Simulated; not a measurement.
# An added Be started as a split pair with a Zr atom in cubic perovskite BaZrO3, 41 atoms, charge 0

All numbers come from an electronic-structure code (PAW, plane waves, no spin–orbit coupling) at the single k point (¼, ¼, ¼) without its symmetry partners. The atoms were relaxed with PBEsol in a fixed cell; other functionals are single points on those atoms unless said otherwise. The valence top and gap of the host come from its small cell on a dense mesh, with the band extrema sought between the mesh points, lined up by the mean potential, PBEsol gap 3.17 eV, HSE06 gap 4.74 eV.

Cell: a = 8.362 Å, b = 8.362 Å, c = 8.362 Å, α = 90.00°, β = 90.00°, γ = 90.00°.

Nearest atoms after relaxation, from the placed atom (for vacancies from the middle of the vacant sites): O at 1.51 Å, O at 1.55 Å, O at 1.63 Å, Zr at 2.24 Å, Ba at 2.59 Å, O at 3.06 Å, Ba at 3.11 Å, O at 3.17 Å.

Chemical potentials μ are those of reference phases of the elements at zero temperature by the same functional (the usual solids, diamond for C, grey Sn, and the molecules H2, N2, O2, F2, Cl2, Br2 and S8).

| functional | E(defect) − E(host) − Σ nμ + q·E_VBM (eV) | monopole (eV) | alignment (eV) | formation energy at E_F = VBM (eV) | moment (μB) | wall time, shared host |
| --- | --- | --- | --- | --- | --- | --- |
| PBEsol | 4.72 | 0.00 | 0.00 | 4.72 | 0 (no spin) | 94 s on 7 threads of Neoverse-V2 (relaxation) |
| HSE06 | 5.33 | 0.00 | 0.00 | 5.33 | 0 (no spin) | 2 min on 7 threads of Neoverse-V2 |

HSE06 one-electron levels near the gap (the ten most localised at most), from the host's valence top:

```
level (eV)  spin  filling  atoms sharing it  element of the atom with most weight
     -0.25  both     2.00              15.8                                spread
     -0.23  both     2.00              18.8                                spread
     -0.19  both     2.00              14.4                                spread
     -0.15  both     2.00              15.7                                spread
     -0.08  both     2.00              16.4                                spread
     -0.04  both     2.00              10.2                                     O
      0.13  both     2.00               4.8                                     O
      4.12  both     2.00               5.7                                    Zr
```

The charge may sit partly in a band of the host, at the cell's one k point and not at the band edge; then the formation energy is too high and the charge correction doesn't apply as it stands.

All elements are taken at their own reference at once; growth conditions shift these energies, within the limits that competing phases set.

The ideal cubic host may itself distort, and that gain is in these energies.

One k point and a cell of this size can leave errors of several tenths of an eV in such numbers.
